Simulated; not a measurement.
**Lu, omega (AlB2-type): geometry optimisation**

These are results of DFT, LDA (PW92), plane waves (420 eV) with PAW, scalar-relativistic, not measurements. The PAW files were generated under PBE, with cores re-solved for the functional.

k-point mesh 7×7×9, Fermi-Dirac smearing 0.1 eV, no spin polarisation. Cell and atoms relax.

Starting structure:

```yaml
crystal:
  lattice:
    - [5.5034237973, 0.0, 0.0]
    - [-2.7517118986, 4.7661048162, 0.0]
    - [0.0, 0.0, 3.3735987877]
  atoms:
    - { symbol: Lu, position: [0.0, 0.0, 0.0] }
    - { symbol: Lu, position: [0.3333333333, 0.6666666667, 0.5] }
    - { symbol: Lu, position: [0.6666666667, 0.3333333333, 0.5] }
hamiltonian:
  xc: lda
  pseudopotentials:
    kind: paw
    paw:
      Lu: "pseudopotentials/Lu.paw"
basis:
  ecutwfc: 420
  fft_grid_basis: typed
kpoints:
  mp_grid: { grid: [7, 7, 9], shift: [0, 0, 0] }
magnetization:
  spin_polarized: false
scf:
  occupations: { method: fermi_dirac, width: 0.1 }
relax:
  max_steps: 60
  f_tol: 0.01
  cell: {}
```

Q: The pressure at the start is -5.7 GPa. By how much does the volume change?

A: From 29.50 to 25.73 Å³ per atom, -12.8 %. The final cell has a = 5.217 Å, c = 3.274 Å (c/a = 0.628).

Q: How much energy does the relaxation gain?

A: 77.3 meV per atom.

Path of the relaxation (the plane waves are chosen anew near the end, which can shift the energy a little):

```tsv
step	E − E(final) (meV/atom)	V (Å³/atom)	P (GPa)	max force (eV/Å)
0	77.28	29.496	-5.67	0.000
1	-0.32	25.841	-0.25	0.000
2	-0.60	25.693	0.07	0.000
3	-0.60	25.727	0.00	0.000
4	0.00	25.727	-0.02	0.000
```

Run time: the run behind this (3 atoms in its input) needed 23 s of wall time on 2 threads of Intel Xeon Platinum 8375C (Ice Lake). The host was shared, so the time is rough. The program was a development build.
